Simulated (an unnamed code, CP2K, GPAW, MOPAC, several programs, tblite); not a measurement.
# ZnSnP2 from cheap methods to r2SCAN, part 2 of 2

ZnSnP2 is computed with 11 methods, from the cheapest up to r2SCAN.

Several programs; a static lattice, no spin polarisation.

## Step 5: PBE/DZVP (small basis, CP2K 2026.2)

A small atomic basis brings errors of its own in gap and pressure, and the grid adds noise to the pressure.

Contents of run.inp:

```
&GLOBAL
 PROJECT run
 RUN_TYPE ENERGY_FORCE
 PRINT_LEVEL LOW
&END GLOBAL
&FORCE_EVAL
 METHOD QS
 STRESS_TENSOR ANALYTICAL
 &DFT
  BASIS_SET_FILE_NAME BASIS_MOLOPT
  POTENTIAL_FILE_NAME GTH_POTENTIALS
  &QS
   EXTRAPOLATION USE_GUESS
  &END QS
  &MGRID
   CUTOFF 500
   REL_CUTOFF 50
  &END MGRID
  &XC
   &XC_FUNCTIONAL PBE
   &END XC_FUNCTIONAL
  &END XC
  &KPOINTS
   SCHEME MONKHORST-PACK 5 5 5
   SYMMETRY F
   FULL_GRID F
  &END KPOINTS
  &SCF
   ADDED_MOS 10
   EPS_SCF 1e-6
   MAX_SCF 80
   &DIAGONALIZATION
   &END DIAGONALIZATION
   &MIXING
    METHOD BROYDEN_MIXING
    ALPHA 0.3
   &END MIXING
   &SMEAR
    METHOD FERMI_DIRAC
    ELECTRONIC_TEMPERATURE [K] 232
   &END SMEAR
   &PRINT
    &ITERATION_INFO
    &END ITERATION_INFO
   &END PRINT
  &END SCF
  &PRINT
   &BAND_STRUCTURE
    FILE_NAME bands.bs
    ADDED_MOS 6
    &KPOINT_SET
     UNITS B_VECTOR
     SPECIAL_POINT 0.00000000 0.00000000 0.00000000
     NPOINTS 0
    &END KPOINT_SET
    &KPOINT_SET
     UNITS B_VECTOR
     SPECIAL_POINT 0.00000000 0.50000000 0.00000000
     NPOINTS 0
    &END KPOINT_SET
    &KPOINT_SET
     UNITS B_VECTOR
     SPECIAL_POINT 0.50000000 0.50000000 0.00000000
     NPOINTS 0
    &END KPOINT_SET
    &KPOINT_SET
     UNITS B_VECTOR
     SPECIAL_POINT 0.00000000 0.00000000 0.50000000
     NPOINTS 0
    &END KPOINT_SET
    &KPOINT_SET
     UNITS B_VECTOR
     SPECIAL_POINT 0.00000000 0.50000000 0.50000000
     NPOINTS 0
    &END KPOINT_SET
    &KPOINT_SET
     UNITS B_VECTOR
     SPECIAL_POINT 0.50000000 0.50000000 0.50000000
     NPOINTS 0
    &END KPOINT_SET
    &KPOINT_SET
     UNITS B_VECTOR
     SPECIAL_POINT 0.25000000 0.00000000 0.00000000
     NPOINTS 0
    &END KPOINT_SET
    &KPOINT_SET
     UNITS B_VECTOR
     SPECIAL_POINT 0.00000000 0.25000000 0.00000000
     NPOINTS 0
    &END KPOINT_SET
    &KPOINT_SET
     UNITS B_VECTOR
     SPECIAL_POINT 0.00000000 0.00000000 0.25000000
     NPOINTS 0
    &END KPOINT_SET
    &KPOINT_SET
     UNITS B_VECTOR
     SPECIAL_POINT 0.25000000 0.25000000 0.00000000
     NPOINTS 0
    &END KPOINT_SET
    &KPOINT_SET
     UNITS B_VECTOR
     SPECIAL_POINT 0.25000000 0.00000000 0.25000000
     NPOINTS 0
    &END KPOINT_SET
    &KPOINT_SET
     UNITS B_VECTOR
     SPECIAL_POINT 0.00000000 0.25000000 0.25000000
     NPOINTS 0
    &END KPOINT_SET
    &KPOINT_SET
     UNITS B_VECTOR
     SPECIAL_POINT 0.25000000 0.25000000 0.25000000
     NPOINTS 0
    &END KPOINT_SET
   &END BAND_STRUCTURE
  &END PRINT
 &END DFT
 &SUBSYS
  &CELL
   A 4.00522359 0.00000000 0.00000000
   B -0.00000000 4.00522359 0.00000000
   C -0.00000000 -0.00000000 5.62996669
  &END CELL
  &COORD
   SCALED
   Zn 0.00000000 0.00000000 -0.00000000
   P -0.00000000 0.50000000 0.22692048
   Sn 0.50000000 0.50000000 0.50000000
   P 0.50000000 0.00000000 0.77307952
  &END COORD
  &KIND Zn
   BASIS_SET DZVP-MOLOPT-SR-GTH
   POTENTIAL GTH-PBE
  &END KIND
  &KIND P
   BASIS_SET DZVP-MOLOPT-SR-GTH
   POTENTIAL GTH-PBE
  &END KIND
  &KIND Sn
   BASIS_SET DZVP-MOLOPT-SR-GTH
   POTENTIAL GTH-PBE
  &END KIND
 &END SUBSYS
 &PRINT
  &STRESS_TENSOR
  &END STRESS_TENSOR
  &FORCES
  &END FORCES
 &END PRINT
&END FORCE_EVAL
```

Run with:

```console
> cp2k.psmp -i run.inp
```

Standard output, cut to the lines that bear on the results:

```text
[...]
 CP2K| version string:                                       CP2K version 2026.2
[...]
                             - Atoms:                                          4
[...]
                             - Spherical basis functions:                     64
[...]
 Number of electrons:                                                         26
[...]
     1 NoMix/Diag. 0.30E+00     1.64407197       -77.4010145806 -7.74E+01
[...]
    12 Broy./Diag. 0.30E+00     0.00000074       -77.2248635483 -3.38E-05
  *** SCF run converged in    12 steps ***
[...]
  Overlap energy of the core charge distribution:               0.00000000308321
  Self energy of the core charge distribution:               -119.91237225118240
  Core Hamiltonian energy:                                     34.09230609701478
  Hartree energy:                                              22.01624106555915
  Exchange-correlation energy:                                -13.42103846261169
  Electronic entropic energy:                                  -0.00000000018609
  Fermi energy:                                                 0.16808750677891
  Total energy:                                               -77.22486354832306
  Total energy (extrapolated to T->0):                        -77.22486354823002
[...]
 ENERGY| Total FORCE_EVAL ( QS ) energy [hartree]            -77.224858604907112
 FORCES| Atomic forces [hartree/bohr]
 FORCES|   Atom     x               y               z               |f|
 FORCES|      1  9.31464596E-09  9.03531932E-09  7.88507048E-09   1.51846620E-08
 FORCES|      2  4.06058972E-12 -2.44114566E-11 -2.52035742E-03   2.52035742E-03
 FORCES|      3  5.44241069E-12  4.78914952E-12  1.40251843E-09   1.40253717E-09
 FORCES|      4 -6.90904870E-11  8.32853309E-12  2.52035583E-03   2.52035583E-03
 FORCES| Sum     9.25505847E-09  9.02402554E-09  7.69737799E-09
 FORCES| Total atomic force                                       1.50445596E-08
[...]
```

Gap 0.57 eV; pressure 2.9 GPa.

Further single points at scaled volumes (the reference cell, shape and fractional coordinates held; logs not shown):

```
volume (Å³/atom)  energy (meV/atom, from the lowest)
           19.87                               153.5
           21.22                                52.0
           22.58                                 5.4
           23.93                                 0.0
           25.29                                22.6
```

A third-order Birch-Murnaghan fit gives V₀ = 23.49 Å³ an atom and B₀ = 65 GPa, with shape and fractional coordinates held.

## Step 6: PBE/single-zeta (small basis, GPAW 26.7.0)

Contents of run.py:

```python
import json
from ase import Atoms
from gpaw import GPAW, PW, FermiDirac

atoms = Atoms(['Zn', 'P', 'Sn', 'P'],
              cell=[[4.005224, -0.0, -0.0], [-0.0, 4.005224, -0.0], [-0.0, -0.0, 5.629967]],
              scaled_positions=[[0.0, 0.0, -0.0], [-0.0, 0.5, 0.22692], [0.5, 0.5, 0.5], [0.5, 0.0, 0.77308]],
              pbc=True)
calc = GPAW(mode='lcao', basis='sz(dzp)', h=0.2, xc='PBE', kpts={'size': (4, 4, 4), 'gamma': True},
            occupations=FermiDirac(0.02), maxiter=100, legacy_gpaw=True, txt='gpaw.txt')
atoms.calc = calc
res = {'energy': atoms.get_potential_energy(force_consistent=True)}
res['electrons'] = calc.get_number_of_electrons()
res['k'] = calc.get_ibz_k_points().tolist()
res['levels'] = [calc.get_eigenvalues(kpt=i).tolist() for i in range(len(res['k']))]
points = [[0.0, 0.0, 0.0], [0.0, 0.5, 0.0], [0.5, 0.5, 0.0], [0.0, 0.0, 0.5], [0.0, 0.5, 0.5], [0.5, 0.5, 0.5]]
bands = calc.fixed_density(kpts=points, symmetry='off', txt='bands.txt')
res['points'] = [bands.get_eigenvalues(kpt=i).tolist() for i in range(len(points))]
json.dump(res, open('results.json', 'w'))
print('free energy (eV):', round(res['energy'], 5))
```

Run with:

```console
> python run.py
```

Standard output, cut to the lines that bear on the results:

```text
[...]
    cutoffs:
[...]
  Total Charge: 0.000000
[...]
Number of atoms: 4
[...]
Number of bands in calculation: 26
Number of valence electrons: 36
[...]
iter:   1   -13.724204        c
[...]
iter:   8   -13.381437c       c -4.60c
Converged after 8 iterations.
Dipole moment: (-2.082371, -2.082371, -0.805233) |e|*Ang
Energy contributions relative to reference atoms: (reference = -235477.847277)
Kinetic:        +68.745115
Potential:      -60.212434
External:        +0.000000
XC:             -22.068949
Entropy (-ST):   -0.000000
Local:           +0.154831
SIC:             +0.000000
--------------------------
Free energy:    -13.381437
Extrapolated:   -13.381437
[...]
 Kpt  Band  Eigenvalues  Occupancy
  0    16      5.13639    1.99999
  0    17      5.13639    1.99999
  0    18      5.60893    0.00002
  0    19      7.42599    0.00000
  1    16      4.51165    2.00000
  1    17      4.51165    2.00000
  1    18      6.77382    0.00000
  1    19      7.66882    0.00000
Fermi level: 5.37977
Gap: 0.473 eV
Transition (v -> c):
  (s=0, k=0, n=17, [0.00, 0.00, 0.00]) -> (s=0, k=0, n=18, [0.00, 0.00, 0.00])
No difference between direct/indirect transitions
free energy (eV): -13.38144
```

Gap 0.47 eV.

## Step 7: PBE (plane waves, the unnamed code)

Contents of input.yaml:

```yaml
crystal:
  lattice:
    - [4.0052235863, 0.0, 0.0]
    - [0.0, 4.0052235863, 0.0]
    - [0.0, 0.0, 5.629966685]
  atoms:
    - { symbol: Zn, position: [0.0, 0.0, 0.0] }
    - { symbol: P, position: [0.0, 0.5, 0.2269204815] }
    - { symbol: Sn, position: [0.5, 0.5, 0.5] }
    - { symbol: P, position: [0.5, 0.0, 0.7730795185] }
kpoints:
  mp_grid: { grid: [6, 6, 4] }
  band_path:
    path:
      - [0.0, 0.0, 0.0]
      - [0.0, 0.5, 0.0]
      - [0.5, 0.5, 0.0]
      - [0.0, 0.0, 0.5]
      - [0.0, 0.5, 0.5]
      - [0.5, 0.5, 0.5]
    npoints: 1
hamiltonian:
  xc: pbe
scf:
  occupations: { method: fixed }
  n_extra_bands: 5
output:
  forces: true
  stress: true
  eigenvalues: true
```

Run with:

```console
> dft run input.yaml --threads 2 --pin off --max-ram 2764MiB --backend cpu --events-out ev --progress --plain --runs-dir out
```

Standard output, cut to the lines that bear on the results:

```text
Warning: RAYON_NUM_THREADS=2 ignored (pool sized by the plan → 2); use --threads N
scf.n_extra_bands = 5 over 18 filled bands (N_el = 36.0): the run solves 23 bands
[...]
Pseudopotentials: kind: paw
Pseudopotential: Zn, paw, valence charge 12, recommended cutoff 420 eV (normal), Zn.paw
Pseudopotential: P, paw, valence charge 5, recommended cutoff 420 eV (normal), P.paw
Pseudopotential: Sn, paw, valence charge 14, recommended cutoff 420 eV (normal), Sn.paw
Functional definition: PBE
[...]
Crystal: 4 atoms, lattice volume = 90.315 Å³
Basis set: ecut = 420 eV, 1763 PW (Γ), exchange–correlation on 54×54×80 points (8 copies of the dense FFT grid, shifted against one another)
Bands: 23, of which v1, the nominal top of the filled ones, is band 18 counted from 1 (17 counted from 0)
Symmetry: 8 space group operations
Space group: P-4m2 (ITA 115), of the structure as read, at distance tolerance 4.5e-5 Å
[...]
SCF iter   1: F=—  HF=-10855.413254 eV  |F-HF|=—  |Δ(HF+E_count)|=         —  Δρ=1.09e-3  dr2=1.56e-3  ethr=1.77e-3  ⟨swp⟩=5.4  Hψ=3040  notcnv=0  defer=86
[...]
SCF iter   7: F=-10855.411378 eV  HF=-10855.411378 eV  |F-HF|=1.52e-8  |Δ(HF+E_count)|=   6.91e-7  Δρ=6.17e-6  dr2=2.93e-8  ethr=2.78e-10  ⟨swp⟩=12.8  Hψ=4579  notcnv=0
[...]
NSCF: frozen V_eff on 6 k-points
SCF converged after 7 iterations
Free energy (F): -10855.411378 eV
[...]
E sigma→0 (E₀):  -10855.411378 eV
Fermi energy:    7.305610 eV
[...]
--- Forces (eV/Å), atoms counted from 1 ---
  atom   1  Zn    -0.00000000     0.00000000     0.00000000
  atom   2  P      0.00000000     0.00000000    -0.09880986
  atom   3  Sn    -0.00000000     0.00000000     0.00000000
  atom   4  P      0.00000000     0.00000000     0.09880986
[...]
--- Stress (GPa, compression-positive) ---
        1.981966       0.000000      -0.000000
        0.000000       1.981966       0.000000
       -0.000000       0.000000       1.982863
  P = ⅓ Tr σ = 1.9823 GPa (19.823 kbar)
--- Band table (eV; the first three rows and the last of 30) ---
[... band rows left out ...]
[...]
```

Wall time 3.7 s (2 threads of Arm Neoverse V2, shared host); peak memory 0.34 GiB.

Gap 0.56 eV; pressure 2.0 GPa.

An earlier relaxation at this level, not shown, gives 23.21 Å³ an atom.

Further single points at scaled volumes (its own cell, shape and fractional coordinates held; logs not shown):

```
volume (Å³/atom)  energy (meV/atom, from the lowest)
           21.81                                19.6
           22.51                                 4.6
           23.21                                 0.0
           23.90                                 4.1
           24.60                                15.6
```

A third-order Birch-Murnaghan fit gives V₀ = 23.21 Å³ an atom and B₀ = 67 GPa, with shape and fractional coordinates held.

## Step 8: r2SCAN (plane waves, the unnamed code)

Edit input.yaml of step 7 so:

```diff
@@ -22,3 +22,3 @@
 hamiltonian:
-  xc: pbe
+  xc: r2scan
 scf:
```

Run with:

```console
> dft run input.yaml --threads 2 --pin off --max-ram 2764MiB --backend cpu --events-out ev --progress --plain --runs-dir out
```

Standard output, cut to the lines that bear on the results:

```text
Warning: RAYON_NUM_THREADS=2 ignored (pool sized by the plan → 2); use --threads N
scf.n_extra_bands = 5 over 18 filled bands (N_el = 36.0): the run solves 23 bands
[...]
Pseudopotentials: kind: paw
Pseudopotential: Zn, paw, valence charge 12, recommended cutoff 500 eV (meta_gga), Zn.paw
Pseudopotential: P, paw, valence charge 5, recommended cutoff 500 eV (meta_gga), P.paw
Pseudopotential: Sn, paw, valence charge 14, recommended cutoff 500 eV (meta_gga), Sn.paw
Functional definition: r2SCAN
[...]
Crystal: 4 atoms, lattice volume = 90.315 Å³
Basis set: ecut = 500 eV, 2301 PW (Γ), exchange–correlation on 120×120×180 points (64 copies of the dense FFT grid, shifted against one another)
Bands: 23, of which v1, the nominal top of the filled ones, is band 18 counted from 1 (17 counted from 0)
Symmetry: 8 space group operations
Space group: P-4m2 (ITA 115), of the structure as read, at distance tolerance 4.5e-5 Å
[...]
SCF iter   8: F=-10883.721127 eV  HF=-10883.721127 eV  |F-HF|=2.51e-10  |Δ(HF+E_count)|=   5.17e-8  Δρ=2.98e-6  dr2=1.06e-8  dr2_τ=3.40e-10  ethr=2.78e-10  ⟨swp⟩=11.9  Hψ=4312  notcnv=0
[...]
NSCF: frozen V_eff on 6 k-points
SCF converged after 8 iterations
Free energy (F): -10883.721127 eV
[...]
E sigma→0 (E₀):  -10883.721127 eV
Fermi energy:    7.132200 eV
[...]
--- Forces (eV/Å), atoms counted from 1 ---
  atom   1  Zn    -0.00000000     0.00000000     0.00000000
  atom   2  P      0.00000000     0.00000000    -0.00025370
  atom   3  Sn    -0.00000000     0.00000000     0.00000000
  atom   4  P      0.00000000     0.00000000     0.00025370
[...]
--- Stress (GPa, compression-positive) ---
       -0.012393       0.000000      -0.000000
        0.000000      -0.012393       0.000000
       -0.000000       0.000000      -0.008103
  P = ⅓ Tr σ = -0.0110 GPa (-0.110 kbar)
--- Band table (eV; the first three rows and the last of 30) ---
[... band rows left out ...]
[...]
```

It took 8.5 s on 2 threads of Arm Neoverse V2, shared host; peak memory 0.49 GiB.

Gap 0.86 eV; pressure 0.0 GPa.

An earlier relaxation at this level, not shown, gives 22.58 Å³ an atom.

Further single points at scaled volumes (its own cell, shape and fractional coordinates held; logs not shown):

```
volume (Å³/atom)  energy (meV/atom, from the lowest)
           21.22                                21.5
           21.90                                 5.0
           22.58                                 0.0
           23.26                                 4.6
           23.93                                17.4
```

A third-order Birch-Murnaghan fit gives V₀ = 22.58 Å³ an atom and B₀ = 76 GPa, with shape and fractional coordinates held.

## Step 9: The ladder

Run the same way but not shown above: GFN2-xTB (tblite), PBE/SZV, coarse PBE, GLLB-SC.

Gap and time are those of the single point on the reference cell; the volume comes from each method's relaxation, or else from its energy curve; the modulus is at fixed shape. Times are rough (shared host). GLLB-SC's gap includes its derivative discontinuity.

```
           method                 kind  gap (eV)  volume (Å³/atom)  B₀ (GPa)  atoms computed  CPU time
              PM6       semi-empirical      5.19                 –         –              72         –
              PM7       semi-empirical      5.63             23.44       151              72         –
GFN1-xTB (tblite)        tight binding      0.08             24.20        65              72         –
GFN2-xTB (tblite)        tight binding      0.05             22.82        45              72         –
         PBE/DZVP          small basis      0.57             23.49        65               4         –
  PBE/single-zeta          small basis      0.47                 –         –               4         –
          PBE/SZV          small basis      0.89             24.50        65               4         –
       coarse PBE  low cutoff and mesh      0.52                 –         –               4     1.1 s
          GLLB-SC      model potential      1.24                 –         –               4         –
              PBE          plane waves      0.56             23.21        67               4     7.2 s
           r2SCAN          plane waves      0.86             22.58        76               4      17 s
```

## Step 10: Results

What follows sums up all 2 parts.

```
                                               quantity                                                               value
                                                 r2SCAN                               gap 0.86 eV, 22.58 Å³/atom, B₀ 76 GPa
         gap: nearest and farthest of the other methods                                  PBE/SZV (+0.03 eV), PM7 (+4.77 eV)
      volume: nearest and farthest of the other methods                        GFN2-xTB (tblite) (+1.1 %), PBE/SZV (+8.5 %)
bulk modulus: nearest and farthest of the other methods  GFN1-xTB (tblite), PBE/DZVP, PBE/SZV (about 15 % off); PM7 (+99 %)
```

Among the 9 methods compared for the gap (full PBE left aside), PBE/SZV is nearest to r2SCAN and PM7 farthest. For the volume, of the 5 methods compared (full PBE left aside), GFN2-xTB (tblite) comes nearest to r2SCAN and PBE/SZV is farthest. For the bulk modulus (full PBE left aside), GFN1-xTB (tblite), PBE/DZVP, PBE/SZV tie for nearest to r2SCAN; PM7 is farthest. A minimal basis or a coarse cutoff and mesh shifts results by its own error, so closeness to r2SCAN can be chance. Cluster runs see only the k-points that fold onto the zone centre, so their gaps can miss the band edges. GLLB-SC is compared with its derivative discontinuity added. No volume is given for PM6, PBE/single-zeta, coarse PBE, which can hide a larger miss. r2SCAN is a yardstick, not the truth: it usually gives gaps below the measured ones. Spin-orbit coupling is left out throughout.
